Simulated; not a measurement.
## Pd, omega (AlB2-type): geometry optimisation

These are results of an electronic-structure code, DFT, PBEsol, plane waves (420 eV) with PAW, scalar-relativistic, not measurements. The PAW files were generated under PBE, with cores re-solved for the functional.

k-point mesh 8×8×12, Fermi-Dirac smearing 0.1 eV, no spin polarisation. Cell and atoms relax.

Starting structure:

```yaml
crystal:
  lattice:
    - [4.36466, 0.00000, 0.00000]
    - [-2.18233, 3.77991, 0.00000]
    - [0.00000, 0.00000, 2.67554]
  atoms:
    - { symbol: Pd, position: [0.00000, 0.00000, 0.00000] }
    - { symbol: Pd, position: [0.33333, 0.66667, 0.50000] }
    - { symbol: Pd, position: [0.66667, 0.33333, 0.50000] }
```

Problem. The pressure at the start is 2.7 GPa. By how much does the volume change?

Solution. From 14.71 to 14.89 Å³ per atom, 1.2 %. The final cell has a = 4.426 Å, c = 2.634 Å (c/a = 0.595).

Problem. How much energy does the relaxation gain?

Solution. 9.4 meV per atom.

Path of the relaxation (the plane waves are chosen anew near the end, which can shift the energy a little):

```json
{"step": "0", "E − E(final) (meV/atom)": "9.37", "V (Å³/atom)": "14.714", "P (GPa)": "2.70", "max force (eV/Å)": "0.000"}
{"step": "1", "E − E(final) (meV/atom)": "0.74", "V (Å³/atom)": "15.010", "P (GPa)": "-1.49", "max force (eV/Å)": "0.000"}
{"step": "2", "E − E(final) (meV/atom)": "0.05", "V (Å³/atom)": "14.896", "P (GPa)": "-0.05", "max force (eV/Å)": "0.000"}
{"step": "3", "E − E(final) (meV/atom)": "0.04", "V (Å³/atom)": "14.892", "P (GPa)": "0.00", "max force (eV/Å)": "0.000"}
{"step": "4", "E − E(final) (meV/atom)": "0.00", "V (Å³/atom)": "14.892", "P (GPa)": "0.00", "max force (eV/Å)": "0.000"}
```

Cost: the PBEsol relaxation behind this (3 atoms in its input) took 14 s (wall time) on 2 threads (processor not recorded). The program was a development build.
